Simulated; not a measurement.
An input:

```yaml
crystal:
  lattice:
    - [2.7391880258, 0.0, 0.0]
    - [-1.3695940129, 2.3722064161, 0.0]
    - [0.0, 0.0, 4.4118668232]
  atoms:
    - { symbol: Re, position: [0.3333333333, 0.6666666667, 0.25] }
    - { symbol: Re, position: [0.6666666667, 0.3333333333, 0.75] }
hamiltonian:
  xc: lda
  pseudopotentials:
    kind: paw
    paw:
      Re: "pseudopotentials/Re.paw"
basis:
  ecutwfc: 420
  fft_grid_basis: typed
kpoints:
  mp_grid: { grid: [13, 13, 7], shift: [0, 0, 0] }
magnetization:
  spin_polarized: false
scf:
  occupations: { method: methfessel_paxton, width: 1.0 }
  lower_state_search: "off"
output:
  stress: true
```

and its output:

```
Warning: the record states the generating functional pbe (its physics header spells it `PBE`), which answers neither for hamiltonian.xc's functional nor for the lda family's — results may be inconsistent (PPs are generated against a specific XC)
band count auto-derived: 21 (N_el = 30.0; filled up to band 15; 19 by the electrons, moments and atoms)
Engine: dft, x86_64-unknown-linux-gnu
Pseudopotentials: kind: paw
Pseudopotential: Re, paw, valence charge 15, recommended cutoff 420 eV (normal) 
Functional definition: SPW92
  exchange = slater_x
  correlation = pw_c
Crystal: 2 atoms, lattice volume = 28.668 Å³
Basis set: ecut = 420 eV, 573 PW (Γ)
Bands: 21, of which v1, the nominal top of the filled ones, is band 15 counted from 1 (14 counted from 0)
Symmetry: 24 space group operations
Space group: P63/mmc (ITA 194), of the structure as read, at distance tolerance 3.1e-5 Å
k-points: 84 of 1183
Non-local potential: Re, projectors of the file, l = 0: 3, l = 1: 2, l = 2: 2, l = 3: 1
PAW form: soft (Blöchl's): semilocal exchange-correlation on the pseudo side does not see the compensation charge
PAW frozen core: Re, regenerated for the run's functional, and the local potential with it (the file was generated under x = pbe(κ = 0.804, μ = 0.2195149727645171), c = pbe(β = 0.06672455060314922))
PAW one-centre angular grid: Re, 590 points (default); XC on 64 Gauss nodes
Initial density: superposition of atomic densities (neutral atoms: chi_scale 0, normalization atom), corrected by the library's trained network
Initial wavefunctions: pseudopotential atomic-orbital guess
Functional: x = slater, c = lda
SCF iter   1: F=—  HF=-21215.286752 eV  |F-HF|=—  |Δ(HF+E_count)|=         —  Δρ=1.01e-2  dr2=1.30e-2  ethr=1.77e-3  ⟨swp⟩=4.9  Hψ=7712  notcnv=0
SCF iter   2: F=—  HF=-21215.285789 eV  |F-HF|=—  |Δ(HF+E_count)|=   9.63e-4  S|Δr|=    0.00e0  Δρ=6.02e-3  dr2=4.92e-3  ethr=4.34e-5  ⟨swp⟩=1.0  Hψ=2445  notcnv=0
SCF iter   3: F=—  HF=-21215.285010 eV  |F-HF|=—  |Δ(HF+E_count)|=   7.79e-4  S|Δr|=    0.00e0  Δρ=3.53e-4  dr2=1.26e-5  ethr=1.64e-5  ⟨swp⟩=2.0  Hψ=2301  notcnv=0
SCF iter   4: F=—  HF=-21215.285006 eV  |F-HF|=—  |Δ(HF+E_count)|=   4.08e-6  S|Δr|=    0.00e0  Δρ=1.14e-4  dr2=2.49e-6  ethr=4.20e-8  ⟨swp⟩=2.0  Hψ=3049  notcnv=0
SCF iter   5: F=-21215.285005 eV  HF=-21215.285005 eV  |F-HF|=1.99e-8  |Δ(HF+E_count)|=   1.12e-6  S|Δr|=    0.00e0  Δρ=2.13e-5  dr2=4.34e-8  ethr=3.33e-10  ⟨swp⟩=2.9  Hψ=7141  notcnv=0
SCF 1 converged in 5 iterations: F = -21215.285005 eV  dr2 = 4.34e-8
SCF converged after 5 iterations
Stability not checked: this state was not tested for a lower state beside it, because cold or Methfessel-Paxton smearing, or corrected tetrahedra, fill the levels in a way that the test cannot read (fill_not_monotonic; see scf.lower_state_search)
Free energy (F): -21215.285005 eV
Harris-Foulkes:  -21215.285005 eV  (|F-HF|=1.99e-8)
Internal energy: -21215.303015 eV  (E = F + TS)
E sigma→0 (E₀):  -21215.289507 eV
Entropy (-TS):   0.018010 eV (9.005 meV/atom)
Fermi energy:    24.379141 eV
--- Per-component energies (eV) ---
  E_band       = -132.275591
  E_kinetic    = 1087.518083
  E_local      = -1485.336519  (includes V_loc(G=0)·N_el)
  E_nonlocal   = 107.896529
  E_hartree    = 533.227588
  E_xc         = -803.418982
  E_vxc        = -611.504483  (∫ρ·V_xc dr)
  E_paw        = -16803.820892  (= ΣΔE_a)
  E_vpaw       = -297.301708  (= ΣTr[D̂ρ^β])
  E_aug_tail   = -0.000160  (compensation charges beyond the density's cutoff)
  E_ewald      = -3852.006812
  E_core_change = 0.638152  (= ΣΔE_core)
  E_smearing   = 0.018010  (= −TS)
  E_closure    = 0.000000  (closes the sum)
  Σ components = -21215.285005   (vs F -21215.285005, Δ=0.00e0)
--- Stress (GPa, compression-positive) ---
        0.138930       0.000000       0.000000
        0.000000       0.138930       0.000000
        0.000000       0.000000      -0.963669
  P = ⅓ Tr σ = -0.2286 GPa (-2.286 kbar)
```

Launched by

```sh
dft run input.yaml --threads 2 --pin off --max-ram 5120MiB --backend cpu --events-out ev --progress --plain --runs-dir out
```

On 2 threads of Intel(R) Xeon(R) 6975P-C (Granite Rapids) (shared host) this took about 0.69 s of wall time and 1.1 s of CPU time, with 0.38 GiB at the peak.
